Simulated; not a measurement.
**One slab under several functionals: zincblende BN (110), 3 layers**

All-electron LAPW, scalar-relativistic, no spin–orbit coupling; no spin polarisation. Each functional has its own bulk lattice constant and relaxed 1×1 slab, with 16 to 20 Å of vacuum and a dipole correction.

| functional | area (Å²) | γ (J/m²) | Δd12 (%) |
| --- | --- | --- | --- |
| LDA | 9.07 | ? | -5.7 |
| PBE | 9.29 | ? | -5.5 |
| r²SCAN | 9.21 | 3.24 | -5.3 |

Fill in "γ (J/m²)" for the row "PBE".

3.02.

Give the missing entry: row "LDA", column "γ (J/m²)".

3.74.

Run times: 9 timed runs behind this took 7.8 s to 2.2 min of wall time each (median 53 s), on 2 threads of various AMD EPYC, Arm Neoverse and Intel Xeon processors. Shared hosts; development build.
